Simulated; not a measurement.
Level of theory: DFT PBE, scalar-relativistic, plane waves, PAW, and for the lanthanide a 4f-in-core norm-conserving potential. Settings: cutoff 660 eV, Γ-centred meshes spaced at most about 0.3 Å⁻¹, and about 0.25 Å⁻¹ or finer for metals (2π included), Gaussian smearing. No spin polarisation.

Formation energies are uncorrected and refer to the elements' standard structures at the same level (N₂ as a molecule).

Temperature and zero-point effects are left out. Larger cells and other orderings weren't all tried, so the list isn't exhaustive.

A search for LiPr3N2 gave 4 distinct relaxed structures. Coordination counts N atoms around Li and Pr (those within 1.25 times the shortest such distance or 1.15 times the sum of covalent radii, 1.27 where that leaves under three; a plus sign parts nearer from farther groups; the shortest distance is added where it exceeds 1.18 times the sum of covalent radii; a slash parts the counts of unlike sites). Cells relaxed within their symmetry can be saddle points.

Q: Which structure of LiPr3N2 came out lowest?

A: The one with space group P-3m1 (No. 164), reached from: CaSm2S3 type (P-3m1). It has a = 3.665 Å, c = 12.097 Å, 23.5 Å³/atom, no gap on the mesh. Li has 6 Li at 3.66 Å and 6 Pr at 3.82 Å; around Pr on a site of symmetry 3m lie 3 N at 2.47 Å, 9 Pr at 3.57–3.66 Å and 3 Li at 3.82 Å; Pr on a site of symmetry -3m is surrounded by 6 N at 2.66 Å and 12 Pr at 3.57–3.66 Å; N is surrounded by 3 Pr at 2.47 Å and 3 Pr at 2.66 Å. Its energy over the elements is −0.79 eV/atom. Whether it is stable depends on the other phases of the system, which aren't compared here. An observed structure of this formula, if there is one, may be missing.

```cif
data_structure
_symmetry_space_group_name_H-M 'P-3m1'
_symmetry_Int_Tables_number 164
_cell_length_a 3.6647
_cell_length_b 3.6647
_cell_length_c 12.0975
_cell_angle_alpha 90.000
_cell_angle_beta 90.000
_cell_angle_gamma 120.000
_cell_volume 140.71
loop_
_atom_site_label
_atom_site_type_symbol
_atom_site_symmetry_multiplicity
_atom_site_Wyckoff_symbol
_atom_site_fract_x
_atom_site_fract_y
_atom_site_fract_z
_atom_site_occupancy
Li1 Li 1 a 0.00000 0.00000 0.00000 1
Pr1 Pr 2 d 0.33333 0.66667 0.26243 1
Pr2 Pr 1 b 0.00000 0.00000 0.50000 1
N1 N 2 d 0.33333 0.66667 0.63296 1
```

Q: How much higher is the I4/mmm structure with 24.3 Å³/atom and coordination Li 2+8 from 3.6 Å, Pr 2/4 (reached from: random cell)?

A: 113 meV/atom. It has no gap on its mesh.

Q: How much higher is the P3m1 structure with 26.8 Å³/atom and coordination Li 3+3 from 4.7 Å, Pr 1/3/4 (reached from: MnHg2Te3 type (P3m1))?

A: 144 meV/atom. It has no gap on its mesh.

Some types were kept out of the candidates beforehand, so the set may lack a known form.

The lanthanide is trivalent by construction, without f bands, f moments or other valences. The reference runs of the other elements, and any phases without the lanthanide, used 420 eV, which shifts energies against them by under 10 meV/atom. The lanthanide's reference is the lowest of its hcp, dhcp and fcc cells.
